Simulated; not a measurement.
# Li3Rh on several prototypes: a ranking of structure types by relaxed energy

Computed with an electronic-structure code through its Python package.

At the Python prompt:
```pycon
>>> import csv
>>> import dft
>>> import numpy as np
>>> import spglib
>>> def fe3al(a_site, b_site, a):
...     return (
...         dft.Lattice.fcc(a)
...         .space_group(225)
...         .atom(a_site, (0, 0, 0))
...         .atom(b_site, (0.5, 0.5, 0.5))
...         .atom(b_site, (0.25, 0.25, 0.25))
...         .primitive()
...     )
...
>>> def reo3(first, second, a):
...     return (
...         dft.Lattice.cubic(a)
...         .space_group(221)
...         .atom(first, (0, 0, 0))
...         .atom(second, (0.5, 0, 0))
...     )
...
>>> def cu3au(first, second, a):
...     return (
...         dft.Lattice.cubic(a)
...         .space_group(221)
...         .atom(first, (0, 0, 0))
...         .atom(second, (0, 0.5, 0.5))
...     )
...
>>> def solve(name, crystal):
...     calc = (
...         crystal.calculation()
...         .functional("lda")
...         .basis(520)
...         .kpoints(spacing=0.14)
...         .occupations("fermi_dirac", width=0.05)
...         .stress()
...         .band_table()
...     )
...     calc = calc.relax(force_tolerance=0.03, cell=True)
...     return calc.run(threads=1)
...
>>> def relaxed_twice(name, crystal):
...     # the second pass draws mesh and plane waves anew for the relaxed cell
...     first = solve(name, crystal)
...     again = dft.Crystal(lattice=dft.Lattice.of(first.lattice.cell_ang))
...     for site in first.report["lattice"]["sites"]:
...         again = again.atom(site["symbol"], site["position_frac"])
...     return solve(name, again)
...
>>> def space_group(outcome):
...     sites = outcome.report["lattice"]["sites"]
...     kinds = sorted({site["symbol"] for site in sites})
...     cell = (outcome.lattice.cell_ang, [site["position_frac"] for site in sites], [kinds.index(site["symbol"]) for site in sites])
...     return spglib.get_spacegroup(cell, symprec=0.01)
...
>>> def pressure_gpa(outcome):
...     return float(np.trace(outcome.report["stress_gpa"]) / 3)
...
>>> def volume_per_atom(outcome):
...     return abs(np.linalg.det(outcome.lattice.cell_ang)) / len(outcome.lattice.sites)
...
>>> phases = {}
>>> phases["Fe3Al"] = fe3al("Rh", "Li", 5.96)
>>> phases["ReO3"] = reo3("Rh", "Li", 4.1)
>>> phases["Cu3Au"] = cu3au("Rh", "Li", 3.76)
>>> done = {}
>>> for name, crystal in phases.items():
...     done[name] = relaxed_twice(name, crystal)
...     print(f"{name}: {done[name].report['energy_sigma0_ev']:.4f} eV, {len(done[name].lattice.sites)} atoms")
...
Fe3Al: -6883.6161 eV, 4 atoms
ReO3: -6881.3641 eV, 4 atoms
Cu3Au: -6883.6875 eV, 4 atoms
>>> energy = {name: o.report["energy_sigma0_ev"] / len(o.lattice.sites) for name, o in done.items()}
>>> lowest = min(energy.values())
>>> rows = [(name, len(o.lattice.sites), 1000 * (energy[name] - lowest), space_group(o), pressure_gpa(o), volume_per_atom(o)) for name, o in done.items()]
>>> rows.sort(key=lambda row: row[2])
>>> with open("prototypes.csv", "w", newline="") as handle:
...     writer = csv.writer(handle)
...     writer.writerow(["phase", "atoms", "dE (meV/atom)", "space group", "P (GPa)", "V (A^3/atom)"])
...     writer.writerows([round(v, 4) if isinstance(v, float) else v for v in row] for row in rows)
...
60
>>> print(open("prototypes.csv").read())
phase,atoms,dE (meV/atom),space group,P (GPa),V (A^3/atom)
Cu3Au,4,0.0,Pm-3m (221),-0.0452,12.3333
Fe3Al,4,17.8582,Fm-3m (225),0.0355,12.4316
ReO3,4,580.8599,Pm-3m (221),0.0064,25.6229
```

Reading the output:
- Total energies depend on the potentials; only differences at equal settings carry meaning.
- Pressure is positive in compression.
- The cells are built on prototypes, so most aren't the phase found in nature. Rows bear the name of their start, and a relaxation keeps or raises the symmetry. Differences under 10 to 15 meV an atom lie within the error of mesh and functional.
- Hardware and time: 100 s on 1 thread of Arm Neoverse V2, on a shared host, peak memory 0.52 GiB.
